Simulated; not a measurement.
GeFBr (Janus 2H monolayer) was relaxed with 5 functionals, cell and atoms free, the symmetry of the start kept (meshes: PBE 12×12×1, r2SCAN 12×12×1, PBEsol 12×12×1, LDA 12×12×1, HSE06 6×6×1). Computed, not measured; no magnetism was allowed, and whether the structure is a known phase isn't checked.

The LDA result:
```
Ge F Br
1.0
     3.54498    0.00000    0.00000
    -1.77249    3.07004    0.00000
     0.00000    0.00000   28.98407
Ge F Br
1 1 1
Direct
  0.33333 0.66667 0.31987
  0.66667 0.33333 0.35597
  0.66667 0.33333 0.25571
```
Periodic in the plane only; c spans the vacuum.

In-plane lattice: a = 3.545 Å, b = 3.545 Å, γ = 120.0°; thickness between the outer nuclei 2.91 Å. Ge is surrounded by 3 F at 2.30 Å and 3 Br at 2.77 Å; F is surrounded by 3 Ge at 2.30 Å and 1 Br at 2.91 Å; Br is surrounded by 3 Ge at 2.77 Å and 1 F at 2.91 Å.

Q: How does the cell change with PBEsol?

A: a = 3.592 Å; the area differs by +2.6 % from LDA's. Around Ge lie 3 F at 2.33 Å and 3 Br at 2.79 Å; around F lie 3 Ge at 2.33 Å and 1 Br at 2.93 Å; around Br lie 3 Ge at 2.79 Å and 1 F at 2.93 Å.

Q: How does the cell change with r2SCAN?

A: a = 3.639 Å; the area differs by +5.4 % from LDA's. Ge is surrounded by 3 F at 2.35 Å and 3 Br at 2.81 Å; F is surrounded by 3 Ge at 2.35 Å and 1 Br at 2.93 Å; Br is surrounded by 3 Ge at 2.81 Å and 1 F at 2.93 Å.

Q: Held at the r2SCAN cell, what mean stress do LDA and PBE find, and does its sign point to their own minimum?

A: Yes. LDA -1.98 N/m, and its relaxed area is -5.1 % from r2SCAN's; PBE +0.70 N/m, and its relaxed area is +1.6 % from r2SCAN's. Compression counts positive, so a positive stress asks for a larger cell.

Wall times with 3 atoms in the input: LDA single point, 1.8 s; PBE band structure, 2.4 s; PBEsol relaxation, 7.3 s; LDA relaxation, 8.1 s; r2SCAN relaxation, 14 s; PBE relaxation, 21 s; HSE06 relaxation, 2.7 min. They ran on 4 threads of AMD EPYC 9R45 (Zen 5). Launch command: `dft run input.yaml --threads 4 --pin off --max-ram 5529MiB --backend cpu --events-out ev --progress --plain --runs-dir out`. This isn't a like-for-like benchmark. The hosts were shared, so the times are rough. The program was a development build.
